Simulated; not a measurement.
An input (plane waves, PAW) for NbAs (rocksalt structure) that has something wrong with it:

```yaml
crystal:
  lattice:
    - [0.0, 2.6377696511, 2.6377696511]
    - [2.6377696511, 0.0, 2.6377696511]
    - [2.6377696511, 2.6377696511, 0.0]
  atoms:
    - { symbol: Nb, position: [0.5, 0.5, 0.5] }
    - { symbol: As, position: [0.0, 0.0, 0.0] }
basis:
  ecutwfc: 420
  ecutrho_ratio: 4
kpoints:
  mp_grid: { grid: [12, 12, 12] }
hamiltonian:
  xc: pbe
scf:
  occupations: { method: fermi_dirac, width: 1.0 }
  max_iter: 100
output:
  forces: true
  stress: true
```

Launched as:
```sh
dft run input.yaml --threads 2 --pin off --max-ram 2662MiB --backend cpu --events-out ev --progress --plain --runs-dir out
```

What the program printed:

SCF trace (energy estimate counted from the last row):
| iteration | ΔE (eV) | density residual (eV) |
| --- | --- | --- |
| 1 | -0.023 | 9.21e-2 |
| 2 | -2.2e-03 | 1.04e-2 |
| 3 | 5.4e-05 | 5.07e-4 |
| 4 | -2.0e-05 | 5.03e-5 |
| 5 | 0.000 | 6.00e-6 |
| 6 | 0.000 | 5.03e-7 |
| 7 | 0.000 | 1.39e-8 |

```
SCF 1 converged in 7 iterations: F = -9411.483391 eV  dr2 = 1.39e-8
SCF converged after 7 iterations
Free energy (F): -9411.483391 eV
E sigma→0 (E₀):  -9409.117364 eV
Entropy (-TS):   -4.732054 eV (-2366.027 meV/atom)
Fermi energy:    15.668041 eV
--- Forces (eV/Å), atoms counted from 1 ---
  atom   1  Nb     0.00000000     0.00000000     0.00000000
  atom   2  As     0.00000000     0.00000000     0.00000000
--- Stress (GPa, compression-positive) ---
       12.902352       0.000000       0.000000
        0.000000      12.902352       0.000000
        0.000000       0.000000      12.902352
  P = ⅓ Tr σ = 12.9024 GPa (129.024 kbar)
```

Task: What is wrong with it?

Result: A smearing of electronvolts. Against the sound input: scf.occupations: {"method": "gaussian", "width": 0.05} → {"method": "fermi_dirac", "width": 1.0} (the cap on iterations is only a precaution).

The run converged all the same; its pressure of 13 GPa shows the fault against the sound run's. Its energy lies -108 meV/atom from the sound one. It ran for 1.5 s on 2 threads of Arm Neoverse V2, on a shared host, peak memory 0.34 GiB. The run before the change (PBE, 420 eV, 12×12×12 mesh) gave:

```tsv
run	P (GPa)	gap on the mesh (eV)	cell moment (μB)	largest force component (eV/Å)
sound	-0.1	metal	–	0.000
spoiled	12.9	metal	–	0.000
```

This is a trial structure; measured cells of the compound in the Crystallography Open Database are in space group I41md.
